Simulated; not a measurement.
## The polar optical mode of CaS at 2.6 GPa, worked through

Level of theory: DFT PBE, scalar-relativistic, plane waves, PAW. Settings: 420 eV plane-wave cutoff, Γ-centred 6×6×6 mesh, fixed occupations. No spin polarisation. Phonons by linear response, acoustic sum rule imposed.

The cell is fixed (symmetry leaves no force on the atoms) and stands under 2.6 GPa:
Space group F-43m (No. 216). a = 6.180 Å, b = 6.180 Å, c = 6.180 Å, α = 90.00°, β = 90.00°, γ = 90.00°
```tsv
atom	site	symmetry	x	y	z
Ca	4a	-43m	0.0000	0.0000	0.0000
S	4d	-43m	0.2500	0.2500	0.7500
```

The cell is the ideal cubic zincblende prototype; this isn't the usual structure of the compound.

Linear response gives ν_TO = 279.0 cm⁻¹, Born charges ±1.986 e (positive on Ca) and ε∞ = 3.662. The primitive cell holds 59.002 Å³, and the masses are 40.078 and 32.060 amu.

Task: Find ν_LO and the static dielectric constant.

Result: The long-wave field adds a restoring force: ω_LO² − ω_TO² = Z*²e²/(ε_vac ε∞ μV). In these units ν_LO² − ν_TO² = 4.92064×10⁷ Z*²/(μ V ε∞) cm⁻², with μ = m₁m₂/(m₁ + m₂) = 17.812 amu: 50452 cm⁻². So ν_LO = √(279.0² + 50452) = 358.2 cm⁻¹, and the run gives 358.2. Lyddane–Sachs–Teller then gives ε0 = ε∞ (ν_LO/ν_TO)² = 6.04, against 6.04 in the run (it forms both from the same three quantities, so the match checks the arithmetic only). Between ν_TO and ν_LO the dielectric function is negative and an undamped crystal reflects fully: a reststrahlen band from 27.9 to 35.8 μm.

Task: What do the Clausius–Mossotti polarisability and the Szigeti charge come to?

Result: With the Lorentz local field, α = (3V/4π)(ε∞ − 1)/(ε∞ + 2) = 6.62 Å³ for the pair, and e_S = 3Z*/(ε∞ + 2) = 1.05 e. The Born charge includes the electrons' response to the dipole's own local field, and e_S takes that enhancement out. The Lorentz field assumes point-like polarisable ions, a fair picture at this small ε∞.

Task: How strongly does a slow electron couple to the LO mode?

Result: For one isotropic parabolic band, Fröhlich's constant is α_F = (1/ε∞ − 1/ε0) √(m* Ry/ħω_LO), with Ry = 13.606 eV, ħω_LO = 44.4 meV and m* in free-electron masses: α_F = 0.1074 × 17.50 × √m* = 1.88 √m*. The band mass isn't part of this run; for m* = 0.1, 0.3 and 1 it gives 0.59, 1.03, 1.88. In weak coupling the polaron lies α_F ħω_LO below the band edge (46 meV at m* = 0.3) with a mass m*(1 + α_F/6); past α_F of about 5 or 6 that expansion fails. A semilocal functional's ε∞ tends to be too large, which taken alone lowers α_F.

Cost: 1 run of about 0.38 core-minutes, on Intel Xeon Platinum 8375C (Ice Lake) (shared hosts).